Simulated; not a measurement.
Input and command of a plane-wave DFT calculation:

```yaml
crystal:
  lattice:
    - [3.7964666412, 0.0, 0.0]
    - [-1.8982333206, 3.287836556, 0.0]
    - [0.0, 0.0, 4.0067765764]
  atoms:
    - { symbol: Re, position: [0.0, 0.0, 0.5] }
    - { symbol: Re, position: [0.3333333333, 0.6666666667, 0.0] }
    - { symbol: Re, position: [0.6666666667, 0.3333333333, 0.0] }
    - { symbol: B, position: [0.0, 0.0, 0.0] }
basis:
  ecutwfc: 420
kpoints:
  mp_grid: { grid: [6, 6, 4] }
hamiltonian:
  xc: pbe
scf:
  occupations: { method: gaussian, width: 0.1 }
  lower_state_search: "off"
output:
  forces: true
  stress: true
  eigenvalues: true
relax:
  adjacent_minimum: "off"
  f_tol: 0.04
  max_steps: 70
  cell: { stress_tol: 0.4 }
```

```bash
dft run input.yaml --threads 1 --pin off --max-ram 2560MiB --backend cpu --events-out ev --progress --plain --runs-dir out
```

Processor: Intel(R) Xeon(R) 6975P-C (Granite Rapids), 1 thread, on a host shared with other jobs.

Problem. Estimate time, memory and problem size.

Solution. About 8.1 s on 1 thread of Intel(R) Xeon(R) 6975P-C (Granite Rapids), on a shared host, peak memory 0.39 GiB. It solves 29 bands at 21 k points (the mesh reduced by the symmetry that the task leaves, which can be less than the crystal's) with about 1171 plane waves (on the last cell), in 51 SCF iterations over 8 ionic steps.
